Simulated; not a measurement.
Al₂Ni₃: stable or not

The cell was found from a structure generator's guess, not taken from experiment.

These are results of DFT PBE, scalar-relativistic, plane waves, PAW, not measurements. Plane waves to 420 eV, a 20×20×20 mesh through Γ for the 5-atom cell and 0.10 eV Gaussian smearing; no spin polarisation.

```cif
data_structure
_symmetry_space_group_name_H-M 'I4/mmm'
_symmetry_Int_Tables_number 139
_cell_length_a 2.9047
_cell_length_b 2.9047
_cell_length_c 14.0367
_cell_angle_alpha 90.000
_cell_angle_beta 90.000
_cell_angle_gamma 90.000
_cell_volume 118.44
loop_
_atom_site_label
_atom_site_type_symbol
_atom_site_symmetry_multiplicity
_atom_site_Wyckoff_symbol
_atom_site_fract_x
_atom_site_fract_y
_atom_site_fract_z
_atom_site_occupancy
Al1 Al 4 e 0.50000 0.50000 0.39544 1
Ni1 Ni 2 b 0.50000 0.50000 0.00000 1
Ni2 Ni 4 e 0.50000 0.50000 0.19751 1
```

Energies over the elements count from the elements' standard structures at the same level, with no fitted energy shifts.

Q: These tests were run: energy against the elements; random kick, then relaxation without symmetry; phonons at Γ. What do they show?

A:

| test | result |
| --- | --- |
| energy against the elements | −0.54 eV/atom |
| random kick, then relaxation without symmetry | returns |
| phonons at Γ | lowest optical mode 159 cm⁻¹ |

It fails none of these tests. Whether a mixture of other phases lies lower isn't tested here. Phonons away from Γ weren't computed.

Trial moments died out on the coarse mesh, so the last step has no spin; another magnetic start might hold. The kick test ran on a coarse mesh. The run for the phonons used a 20×20×20 k mesh and Fermi–Dirac smearing of 0.15 eV.

Wall-clock times, where recorded: PBE single point (5 atoms), 4.4 s; PBE cell relaxation (5 atoms), 1.7 min; PBE phonon run, 20 min. They ran on 4 threads of AMD EPYC 9R45 (Zen 5). Launch command: `dft run input.yaml --threads 4 --pin off --max-ram 8192MiB --backend cpu --events-out ev --progress --plain --runs-dir out`. Each time covers all that its run computed. The hosts were shared, so the times are rough. The program was a development build.
